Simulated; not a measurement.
A 10-atom cell of La3YO6 built on A-La2O3 (relaxed group Pm) at its r2SCAN geometry, run in a PAW code at 2 levels of theory. Values at 0 K without nuclear motion; spin polarisation is off, and the phase may be a hypothetical one.

The HSE06 input:
```yaml
crystal:
  lattice:
    - [6.0511567102, 0.0, 0.0129607576]
    - [0.0, 3.8827464848, 0.0]
    - [0.0143599457, 0.0, 6.6969139864]
  atoms:
    - { symbol: La, position: [0.763808273, 0.5, 0.3277213762] }
    - { symbol: "Y", position: [0.2613448114, 0.0, 0.1731135905] }
    - { symbol: O, position: [0.3463628851, 0.5, 0.3205446164] }
    - { symbol: O, position: [0.6334628379, 0.0, 0.1691162599] }
    - { symbol: O, position: [-0.0104163907, 0.5, 0.0075169846] }
    - { symbol: La, position: [0.757040786, 0.0, 0.8407671837] }
    - { symbol: La, position: [0.2474484548, 0.5, 0.6644153184] }
    - { symbol: O, position: [0.3425879304, 0.0, 0.8468992744] }
    - { symbol: O, position: [0.6458820657, 0.5, 0.6669243086] }
    - { symbol: O, position: [0.0124783464, 0.0, 0.4829810673] }
kpoints:
  mp_grid: { grid: [4, 4, 2] }
  band_path:
    path:
      - [0.0, 0.0, 0.0]
      - [0.0, -0.5, 0.0]
      - [0.0, -0.5, -0.5]
      - [0.0, 0.0, -0.5]
      - [-0.5, 0.0, -0.5]
      - [-0.5, -0.5, -0.5]
      - [-0.5, -0.5, 0.0]
      - [-0.5, 0.0, 0.0]
      - [0.0, 0.348958, 0.0]
      - [0.0, 0.3333333333, 0.0]
    npoints: 1
hamiltonian:
  xc: hse06
scf:
  occupations: { method: fixed }
  n_extra_bands: 6
output:
  forces: true
  stress: true
  eigenvalues: true
```

Main results, then, where recorded, the levels near the gap in eV from the Fermi energy (columns number the bands from 0), one row a point of the path (Γ, Z, D, B, A, E, C₂, Y₂, Γ–Z (0.70), Γ–Z (0.67)):
```
Crystal: 10 atoms, lattice volume = 157.344 Å³
Symmetry: 2 space group operations
Space group: Pm (ITA 6)
```
```
Basis set: ecut = 420 eV, 3057 PW (Γ)
Bands: 46, of which v1, the nominal top of the filled ones, is band 40 counted from 1 (39 counted from 0)
k-points: 18 of 32 (time reversal used)
Exchange kernel: α = 0.2500, screened, ω = 0.2079 Å⁻¹, Wigner–Seitz truncation, v(0) = 1028.7232 eV·Å³, q-mesh 4×4×2
hybrid outer 1: dexx = +6.652e-2 eV, tail = 1.86e-4 eV
hybrid outer 2: dexx = +5.219e-6 eV, tail = 5.35e-8 eV, Δε = 3.85e-3 eV, ΔF = 1.27e-2 eV/Å
hybrid outer 3: dexx = +9.221e-10 eV, tail = 1.20e-9 eV, Δε = 4.59e-5 eV, ΔF = 1.34e-4 eV/Å
Free energy (F): -26037.929165 eV
Fermi energy:    8.731444 eV
--- Forces (eV/Å), atoms counted from 1 ---
  atom   1  La    -0.14608      0.00000    -0.03946
  atom   2  Y       0.15523      0.00000      0.00295
  atom   3  O     -0.00350      0.00000      0.03105
  atom   4  O       0.04644      0.00000    -0.01016
  atom   5  O     -0.05400      0.00000    -0.02613
  atom   6  La    -0.18088      0.00000      0.04910
  atom   7  La      0.18280      0.00000      0.00660
  atom   8  O     -0.01736      0.00000    -0.03055
  atom   9  O       0.01961      0.00000      0.00177
  atom  10  O     -0.00227      0.00000      0.01477
--- Stress (GPa, compression-positive) ---
       -0.730167       0.000000       0.010305
        0.000000      -1.409102       0.000000
        0.010305       0.000000      -1.421625
  P = ⅓ Tr σ = -1.1870 GPa (-11.870 kbar)
```
```tsv
band_35	band_36	band_37	band_38	band_39	band_40	band_41	band_42
-0.562	-0.550	-0.481	-0.399	-0.125	5.385	6.114	6.246
-0.744	-0.718	-0.676	-0.461	-0.366	5.373	5.693	6.477
-0.639	-0.602	-0.524	-0.513	-0.315	5.321	5.576	6.945
-0.928	-0.621	-0.438	-0.379	-0.273	5.679	5.841	6.522
-0.673	-0.519	-0.392	-0.228	-0.124	6.185	6.325	6.683
-0.722	-0.631	-0.414	-0.320	0.000	6.258	6.297	6.391
-0.667	-0.565	-0.433	-0.248	-0.024	5.939	6.273	6.568
-0.740	-0.617	-0.392	-0.391	-0.160	6.295	6.349	6.683
-0.884	-0.778	-0.673	-0.477	-0.197	5.279	5.782	6.408
-0.895	-0.782	-0.688	-0.462	-0.192	5.281	5.800	6.398
```

The HSE06 gap is indirect, 5.28 eV (E to Γ–Z (0.70 of the way from Γ)), below the direct gap of 5.47 eV at Γ–Z (0.67 of the way from Γ).

PBE0. Against the first input these blocks differ (the band path and keys that only write files left aside):
```yaml
hamiltonian:
  xc: pbe0
```

```
Basis set: ecut = 420 eV, 3057 PW (Γ)
Bands: 46, of which v1, the nominal top of the filled ones, is band 40 counted from 1 (39 counted from 0)
k-points: 18 of 32 (time reversal used)
Exchange kernel: α = 0.2500, full range, Wigner–Seitz truncation, v(0) = 9761.1337 eV·Å³, q-mesh 4×4×2
hybrid outer 1: dexx = +9.306e-2 eV, tail = 1.74e-4 eV
hybrid outer 2: dexx = +4.947e-6 eV, tail = 7.55e-8 eV, Δε = 3.82e-3 eV, ΔF = 1.18e-2 eV/Å
hybrid outer 3: dexx = +1.674e-9 eV, tail = 8.97e-10 eV, Δε = 6.80e-5 eV, ΔF = 1.21e-4 eV/Å
Free energy (F): -26034.969208 eV
Fermi energy:    8.341802 eV
--- Forces (eV/Å), atoms counted from 1 ---
  atom   1  La    -0.13685      0.00000    -0.03536
  atom   2  Y       0.14360      0.00000      0.00047
  atom   3  O     -0.00611      0.00000      0.02800
  atom   4  O       0.04437      0.00000    -0.00903
  atom   5  O     -0.04636      0.00000    -0.02682
  atom   6  La    -0.16733      0.00000      0.04464
  atom   7  La      0.16842      0.00000      0.00862
  atom   8  O     -0.01917      0.00000    -0.02731
  atom   9  O       0.02193      0.00000      0.00108
  atom  10  O     -0.00252      0.00000      0.01563
--- Stress (GPa, compression-positive) ---
       -0.671229       0.000000       0.010346
        0.000000      -1.305803       0.000000
        0.010346       0.000000      -1.320768
  P = ⅓ Tr σ = -1.0993 GPa (-10.993 kbar)
```
```tsv
band_35	band_36	band_37	band_38	band_39	band_40	band_41	band_42
-0.563	-0.550	-0.480	-0.399	-0.121	6.136	6.840	7.009
-0.748	-0.722	-0.682	-0.461	-0.367	6.122	6.447	7.238
-0.639	-0.604	-0.524	-0.513	-0.314	6.073	6.331	7.707
-0.933	-0.623	-0.438	-0.380	-0.274	6.432	6.594	7.285
-0.677	-0.521	-0.393	-0.229	-0.124	6.944	7.088	7.442
-0.728	-0.633	-0.414	-0.322	0.000	7.021	7.062	7.149
-0.672	-0.567	-0.434	-0.248	-0.023	6.693	7.032	7.333
-0.748	-0.618	-0.391	-0.390	-0.161	7.061	7.107	7.452
-0.891	-0.782	-0.677	-0.478	-0.196	6.024	6.534	7.171
-0.902	-0.785	-0.692	-0.463	-0.191	6.025	6.551	7.162
```

The PBE0 gap is indirect, 6.02 eV (E to Γ–Z (0.70 of the way from Γ)), below the direct gap of 6.22 eV at Γ–Z (0.67 of the way from Γ). The mean pressure at these positions is -1.1 GPa, compression counted positive. (The program warns that its thresholds are loose for a hybrid's stress.)

Totals of different functionals can't be compared.

The runs are scalar-relativistic, without spin-orbit coupling.

The meshes of the hybrids are coarse, so their gaps aren't converged to the digits shown.

Wall-clock times with 10 atoms in the input: PBE band structure, 30 s on 2 threads; HSE06 single point, 78 s on one NVIDIA H100 GPU, with 2 threads; PBE0 single point, 91 s on one NVIDIA H100 GPU, with 2 threads; PBE relaxation, 2.7 min on 2 threads; r2SCAN relaxation, 2.9 min on 2 threads. They ran on 2 threads of AMD EPYC 7R13 (Zen 3), plus one NVIDIA H100 GPU for 2 of the runs. Launch command of the longest: `dft run input.yaml --threads 2 --pin off --max-ram 29491MiB --backend cpu --events-out ev --progress --plain --runs-dir out`. Each time covers all that its run computed. The hosts were shared, so the times are rough. The program was a development build.
